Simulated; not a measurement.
The elements of this relaxed trial crystal are hidden behind letters.

```
lattice vectors (Å)
  -4.9735    4.9735    4.9735
   4.9735   -4.9735    4.9735
   4.9735    4.9735   -4.9735
fractional positions
X 0.5000 0.0000 0.5000
X 0.5000 0.5000 0.0000
X 0.0000 0.5000 0.5000
Z 0.5000 0.7500 0.2500
Z 0.5000 0.2500 0.7500
Z 0.2500 0.7500 0.5000
Z 0.7500 0.2500 0.5000
Z 0.2500 0.5000 0.7500
Z 0.7500 0.5000 0.2500
```

The calculation used DFT PBE, scalar-relativistic, plane waves, PAW. Settings of the last relaxation (9-atom cell): 420 eV, 6×6×6 k points, Gaussian smearing of 0.10 eV, no spin polarisation.

| Quantity | Value |
| --- | --- |
| Space group | Im-3m (No. 229) |
| Conventional cell | a = 9.947 Å |
| Volume per atom | 54.68 Å³ |
| Density | 1.85 g/cm³ |
| Formation energy | +0.43 eV/atom |
| Gap on the 6×6×6 mesh of the 9-atom cell | 0 eV (a metal) |

Energies are uncorrected and count from the elements' standard states at the same level.

Question: X is a p-block element of period 5 and Z is a p-block element of period 3. Which elements are they?

Answer: X = Sn, Z = S, so the formula is SnS2. Density times volume gives a mean mass of 1.85 × 54.68/1.6605 = 60.9 u per atom, and this set has 60.9 u. Around Sn lie 4 S at 2.49 Å; around S lie 2 Sn at 2.49 Å. Other sets within the hints have nearly the same mass, so mass alone doesn't settle it; this one was computed.

A structure relaxed within its symmetry needn't be a true minimum.

Wall time of the runs with 9 atoms in the input, where recorded: PBE single point, 2.3 s; PBE cell relaxation (2 runs), 18 to 24 s each. They ran on one thread of AMD EPYC 9R45 (Zen 5). Launch command: `dft run input.yaml --threads 1 --pin off --max-ram 2560MiB --backend cpu --events-out ev --progress --plain --runs-dir out`. This isn't a like-for-like benchmark. The hosts were shared with other jobs. The program was a development build.
